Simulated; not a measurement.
Theory: DFT PBE, scalar-relativistic, plane waves, PAW. All cells share a 420 eV cutoff and Γ-centred k meshes spaced about 0.3 Å⁻¹ or finer (0.25 for metals, 2π included). No spin polarisation.

These relaxed cells of Cu4Ru all derive from the fcc lattice, more or less distorted, and differ in how Cu and Ru are arranged on its sites.

Cell 1.

```
CELL_PARAMETERS angstrom
2.63099 0.00000 0.00000
-1.31550 2.27851 0.00000
0.00000 0.00000 31.34741
ATOMIC_POSITIONS crystal
Cu 0.33333 0.66667 0.27103
Cu 0.66667 0.33333 0.33645
Cu 0.66667 0.33333 0.13994
Cu 0.33333 0.66667 0.46728
Cu 0.66667 0.33333 0.53272
Cu 0.66667 0.33333 0.72897
Cu 0.33333 0.66667 0.66355
Cu 0.33333 0.66667 0.86006
Cu 0.00000 0.00000 0.79451
Cu 0.00000 0.00000 0.59816
Cu 0.00000 0.00000 0.20549
Cu 0.00000 0.00000 0.40184
Ru 0.33333 0.66667 0.06919
Ru 0.66667 0.33333 0.93081
Ru 0.00000 0.00000 0.00000
```

Cell 2.

```
CELL_PARAMETERS angstrom
1.30677 0.75446 10.56097
-1.30677 0.75446 10.56097
0.00000 -1.50893 10.56097
ATOMIC_POSITIONS crystal
Cu 0.19932 0.19932 0.19932
Cu 0.59779 0.59779 0.59779
Cu 0.80068 0.80068 0.80068
Cu 0.40221 0.40221 0.40221
Ru 0.00000 0.00000 0.00000
```

Cell 3.

```
CELL_PARAMETERS angstrom
-1.28867 1.28867 9.33117
1.28867 -1.28867 9.33117
1.28867 1.28867 -9.33117
ATOMIC_POSITIONS crystal
Cu 0.79799 0.79799 0.00000
Cu 0.39519 0.39519 0.00000
Cu 0.20201 0.20201 0.00000
Cu 0.60481 0.60481 0.00000
Ru 0.00000 0.00000 0.00000
```

Task: Rank the orderings by energy per atom.

Result: Cell 1 (P-3m1) is lowest; cell 2 (R-3m) lies 67 meV/atom higher and cell 3 (I4/mmm) lies 80 meV/atom higher. Cell 1, 12.5 Å³/atom, no gap on its mesh: around Cu on its first site lie 12 Cu at 2.55–2.63 Å; Cu on its second site has 12 Cu at 2.55–2.63 Å; Cu on its third site has 9 Cu at 2.56–2.63 Å and 3 Ru at 2.69 Å; around Ru on a site of symmetry 3m lie 9 Ru at 2.63–2.65 Å and 3 Cu at 2.69 Å; 4 more sites not described. Cell 2, 12.5 Å³/atom, no gap on its mesh: Cu on its first site has 12 Cu at 2.56–2.61 Å; Cu on its second site has 9 Cu at 2.56–2.61 Å and 3 Ru at 2.65 Å; Ru has 6 Ru at 2.61 Å and 6 Cu at 2.65 Å. Cell 3, 12.4 Å³/atom, no gap on its mesh: Cu on its first site is surrounded by 12 Cu at 2.56–2.58 Å; Cu on its second site is surrounded by 8 Cu at 2.57–2.58 Å and 4 Ru at 2.67 Å; Ru is surrounded by 4 Ru at 2.58 Å and 8 Cu at 2.67 Å.

For metals, differences of a few meV/atom aren't resolved. Trial moments fell under 0.15 μB along the way in I4/mmm; another start might hold them. Cells relaxed within their symmetry can be saddle points. Other orderings may lie lower. Some structure types and database cells were kept out of the candidates from the start, so a known form may be missing.

Wall times, where recorded: PBE single point (5 atoms), 81 s on one thread; PBE cell relaxation (3 runs, 5 to 15 atoms), 2.7 to 5.8 min each on one thread; PBE phonon run, 27 min on 3 threads. They ran on Arm Neoverse V2. Launch command of the longest: `dft run input.yaml --threads 3 --pin off --max-ram 7680MiB --backend cpu --events-out ev --progress --plain --runs-dir out`. This isn't a like-for-like benchmark. The hosts were shared, and the program was a development build.
